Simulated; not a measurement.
This AlAs structure is the end of a relaxation. The cell was found from a structure generator's guess, not taken from experiment.

The calculation used DFT PBE, scalar-relativistic, plane waves, PAW. Cutoff 420 eV, Γ-centred mesh, Gaussian smearing, no spin polarisation.

```cif
data_structure
_symmetry_space_group_name_H-M 'P 1'
_symmetry_Int_Tables_number 1
_cell_length_a 2.8462
_cell_length_b 2.8462
_cell_length_c 5.3293
_cell_angle_alpha 90.000
_cell_angle_beta 90.000
_cell_angle_gamma 120.000
_cell_volume 37.39
loop_
_atom_site_label
_atom_site_type_symbol
_atom_site_fract_x
_atom_site_fract_y
_atom_site_fract_z
_atom_site_occupancy
Al1 Al 0.00000 0.00000 0.00000 1
As1 As 0.00000 0.00000 0.50000 1
```

Energies over the elements count from the elements' standard structures at the same level, with no fitted energy shifts.

Q: Find its symmetry and describe it.

A: P6/mmm (No. 191). Conventional cell: a = 2.846 Å, c = 5.329 Å. Around Al lie 2 As at 2.66 Å and 6 Al at 2.85 Å; around As lie 2 Al at 2.66 Å and 6 As at 2.85 Å.

Q: How far does it lie from the elements in energy?

A: +0.07 eV/atom. It can't be a ground state, since the elements alone are lower.

Q: Is it a metal?

A: Yes, bands cross the Fermi level on the 24×24×12 mesh.

The last run used a 24×24×12 mesh (in the run's order of axes) for its 2-atom cell and Gaussian smearing of 0.10 eV. The reference form of As is held partly by dispersion forces, which this level lacks. A structure relaxed within its symmetry needn't be a true minimum.

Wall-clock times with 2 atoms in the input, where recorded: PBE single point, 0.42 s; PBE cell relaxation (2 runs), 7.9 to 17 s each. They ran on one thread of AMD EPYC 9R45 (Zen 5). Launch command: `dft run input.yaml --threads 1 --pin off --max-ram 2560MiB --backend cpu --events-out ev --progress --plain --runs-dir out`. Each time covers all that its run computed. The hosts were shared with other jobs. The program was a development build.
